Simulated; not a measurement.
Wurtzite MgTe, relaxed with r2SCAN in a PAW code. It is hexagonal, P6_3mc (No. 186); conventional cell a = 4.578 Å, c = 7.455 Å, 33.82 Å³ an atom. Mg is surrounded by 4 Te at 2.80 Å; Te is surrounded by 4 Mg at 2.80 Å.

The axes x, y and z are those of this cell:
```xyz
4
Lattice="4.5776 0.0000 0.0000 -2.2888 3.9643 0.0000 0.0000 0.0000 7.4551" Properties=species:S:1:pos:R:3 pbc="T T T"
Mg    0.0000    2.6429   -0.0045
Mg    2.2888    1.3214    3.7230
Te    0.0000    2.6429    2.8002
Te    2.2888    1.3214    6.5277
```

Unstrained: With PBE the valence top lies at Γ–K (0.02 of the way from Γ) and the conduction bottom at Γ, 2.461 eV higher; the smallest vertical gap, at Γ, is 2.462 eV. Least and direct gap differ so little that the kind isn't settled. With r2SCAN the valence top lies at Γ–K (0.02 of the way from Γ) and the conduction bottom at Γ, 3.160 eV higher; the smallest vertical gap, at Γ, is 3.160 eV. Least and direct gap differ so little that the kind isn't settled. With HSE06 the valence top lies at Γ–K (0.02 of the way from Γ) and the conduction bottom at Γ, 3.317 eV higher; the smallest vertical gap, at Γ, is 3.317 eV. Least and direct gap differ so little that the kind isn't settled. Meshes: PBE 6×6×4, r2SCAN 6×6×4, HSE06 6×6×2. Strains are changes of length per length, and xy shears are angles. After each strain the atoms were relaxed again with r2SCAN within the symmetry that the strain leaves, so tilts or polar shifts that break it weren't tested; points keep the names that they have in the unstrained zone. No spin polarisation and no zero-point or thermal motion.

Problem. Estimate what uniaxial -4.0 % along x, other directions held does to the gap.

Solution. PBE: the gap goes from 2.461 to 2.480 eV (+0.019 eV); least and direct gap lie within 0.04 eV, so its kind isn't settled. r2SCAN: the gap goes from 3.160 to 3.182 eV (+0.022 eV); least and direct gap lie within 0.04 eV, so its kind isn't settled. HSE06: the gap goes from 3.317 to 3.339 eV (+0.022 eV); least and direct gap lie within 0.04 eV, so its kind isn't settled. The r2SCAN energy rises by 9.9 meV an atom.

Problem. For epitaxial +1.0 % in the xy plane, how far does the free direction move, and what happens to the gap?

Solution. The normal strain at zero normal stress is -0.83 %, 0.83 of the in-plane strain with the sign turned. PBE: the gap goes from 2.461 to 2.346 eV (-0.115 eV); least and direct gap lie within 0.04 eV, so its kind isn't settled. r2SCAN: the gap goes from 3.160 to 3.039 eV (-0.121 eV); least and direct gap lie within 0.04 eV, so its kind isn't settled. HSE06: the gap goes from 3.317 to 3.196 eV (-0.121 eV); least and direct gap lie within 0.04 eV, so its kind isn't settled.

Problem. Estimate what xy shear, engineering strain (angle) -0.5 % does to the gap.

Solution. PBE: the gap goes from 2.461 to 2.455 eV (-0.006 eV); least and direct gap lie within 0.04 eV, so its kind isn't settled. r2SCAN: the gap goes from 3.160 to 3.153 eV (-0.007 eV); least and direct gap lie within 0.04 eV, so its kind isn't settled. HSE06: the gap goes from 3.317 to 3.307 eV (-0.010 eV); least and direct gap lie within 0.04 eV, so its kind isn't settled. The r2SCAN energy rises by 0.0 meV an atom.

Problem. Apply isotropic -2.5 % on every length. How far does the gap move, against the unstrained cell?

Solution. PBE: the gap goes from 2.461 to 2.816 eV (+0.355 eV). r2SCAN: the gap goes from 3.160 to 3.542 eV (+0.382 eV). HSE06: the gap goes from 3.317 to 3.699 eV (+0.382 eV). The r2SCAN energy rises by 23.8 meV an atom.

Spin-orbit coupling is left out, which matters wherever the heavy atoms make up the band edges.

Where an edge lies off the special points, it is a point of the mesh or the k point where a search put PBE's edge or least direct gap, reused for the other functionals, whose own edges may lie a little apart.

The meshes of the hybrids are coarse, so their gaps aren't converged to the digits shown.

Wall time of the runs with 4 atoms in the input: PBE single point (5 runs), 3.3 to 6.3 s each; r2SCAN single point (5 runs), 5.9 to 12 s each; HSE06 single point (5 runs), 87 s to 3 min each. They ran on 4 threads of Intel Xeon at 2.7 GHz. Launch command: `dft run input.yaml --threads 4 --pin off --max-ram 4608MiB --backend cpu --events-out ev --progress --plain --runs-dir out`. The times give a sense of scale, and aren't a controlled comparison. The hosts were shared, and the program was a development build.
